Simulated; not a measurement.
Two states of YbMn$_{2}$Sb$_{2}$

```
Yb Mn Sb
1.0
     4.25427   -0.07575    0.07435
    -2.19274    3.91058   -0.08702
     0.12231   -0.09468    7.32233
Yb Mn Sb
1 2 2
Cartesian
  0.1549 -0.0057 7.3122
  -0.0218 2.4632 4.5562
  2.2177 1.5777 2.6829
  -0.1685 2.6401 1.8324
  2.4444 1.2885 5.3408
```

The numbers come from plane-wave PAW DFT: PBE, 420 eV, 5×5×3 (shifted by 0.5, 0, 0.5 steps) k points, fermi-dirac occupations (width 0.1 eV). Nothing was relaxed.

State A: Mn2 down, Mn3 up (collinear spin). State B: Mn2 up, Mn3 up (collinear spin).

Which state is lower, and how do they differ?

State A is lower by 77.9 meV an atom at zero smearing; in free energy at this smearing B lies +71.1 meV an atom from A.

```tsv
state	free energy (meV/atom)	largest moment in a small sphere (μB)	net moment (μB/cell)	gap on mesh (eV)	pressure (GPa)	largest force (eV/Å)
A	0.0	3.23	0.01	metal	7.7	5.73
B	71.1	3.00	6.71	metal	6.3	5.59
```

Origin: a strained cell with displaced atoms, so it need not be a known compound. Caveats: the k mesh is coarse if the cell is a metal; atoms or cell far from equilibrium; f shells without a U or exact exchange are poorly placed.

Timing: two timed runs behind this (inputs of 5 atoms) took 2.5 min of wall time each, on one thread (processor not recorded). The program was a development build.
